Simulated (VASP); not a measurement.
Here is a VASP 6.6.1 calculation.

Contents of INCAR:

```
SYSTEM = Mg4Sn
ALGO = Normal
EDIFF = 1E-6
ENCUT = 520
GGA = PE
ISIF = 2
ISMEAR = 0
LASPH = .TRUE.
LCHARG = .TRUE.
LELF = .TRUE.
LREAL = .FALSE.
LVHAR = .TRUE.
LWAVE = .FALSE.
NBANDS = 19
NELM = 60
PREC = Accurate
SIGMA = 0.1
```

Contents of KPOINTS:

```
k-points
0
G
  4 4 4
  0 0 0
```

File POSCAR:

```
Mg4Sn
1.0
   -2.8929562800      2.8929562800      2.8929562800
    2.8929562800     -2.8929562800      2.8929562800
    2.8929562800      2.8929562800     -2.8929562800
Mg Sn
4 1
Direct
    0.0000000000      0.0000000000      0.5000000000
    0.5000000000      0.0000000000      0.0000000000
    0.0000000000      0.5000000000      0.0000000000
    0.5000000000      0.5000000000      0.5000000000
    0.0000000000      0.0000000000      0.0000000000
```

Potentials or basis: VASP PAW PBE potentials, release 64 (Mg, Sn_d).

Run with:

```bash
$ cat potpaw_PBE.64/Mg/POTCAR potpaw_PBE.64/Sn_d/POTCAR > POTCAR
$ mpirun -np 1 vasp_std > vasp.out
```

Task: What does it give for the band gap on the k mesh?

Result: None (metal or under the smearing width).

Task: What does it give for the pressure?

Result: 29.3 GPa.

Caveat: the k mesh is coarse (spacing up to 0.38 Å⁻¹), so the values aren't converged; the pressure on the cell as given is tens of GPa.

Time and hardware: the PBE single point behind this (5 atoms in its input) needed 22 s of wall time on one MPI rank of Intel Xeon Platinum 8259CL (Skylake/Cascade Lake). The host was shared with other jobs, which can slow a run.
